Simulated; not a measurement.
A trial cell of SiSn7, before relaxation:

```xyz
8
Lattice="6.5033 0.0000 0.0000 0.0000 6.5033 0.0000 0.0000 0.0000 6.5033" Properties=species:S:1:pos:R:3 pbc="T T T"
Si    0.0000    0.0000    0.0000
Sn    1.6428    1.6428    1.6428
Sn    0.0000    3.2516    3.2516
Sn    3.2516    3.2516    0.0000
Sn    3.2516    0.0000    3.2516
Sn    4.8604    1.6428    4.8604
Sn    4.8604    4.8604    1.6428
Sn    1.6428    4.8604    4.8604
```

These are results of DFT PBE, scalar-relativistic, plane waves, PAW, not measurements. Cutoff 420 eV, Gaussian smearing, Γ-centred meshes. Cell and atoms relax first on a coarse mesh, the cell is then made exact in the group found at 0.06 to 0.08 Å, and last on a converged mesh; the steps can't lower the symmetry of their start. No spin polarisation.

A guess keeps its type if space group and coordination stay and the shape of the cell changes little (axis ratios within about 15 %, angles within 6°); the volume may change.

Task: Will the relaxed cell still be of the starting type?

Result: It keeps its type. The symmetry stays P-43m (No. 215). The volume per atom stays near 34.4 Å³. The shortest distance goes from 2.81 Å (Sn–Sn) to 2.69 Å (Si–Sn). Counting neighbours within 15 % of an atom's shortest distance, the start has Si 4, Sn 4 and the end Si 4, Sn 4.

The last run used a 6×6×6 mesh for its 8-atom cell and Gaussian smearing of 0.10 eV. A later test with randomly moved atoms came back to the same energy, though modes that don't fit the test's cell weren't probed.

Run times: of two of the runs behind this (PBE cell relaxation; inputs of 8 atoms), the shorter took 28 s of wall time and the longer 2 min, on one thread of Intel Xeon Platinum 8259CL (Skylake/Cascade Lake). Launch command: `dft run input.yaml --threads 1 --pin off --max-ram 2560MiB --backend cpu --events-out ev --progress --plain --runs-dir out`. The hosts were shared, and the program was a development build.
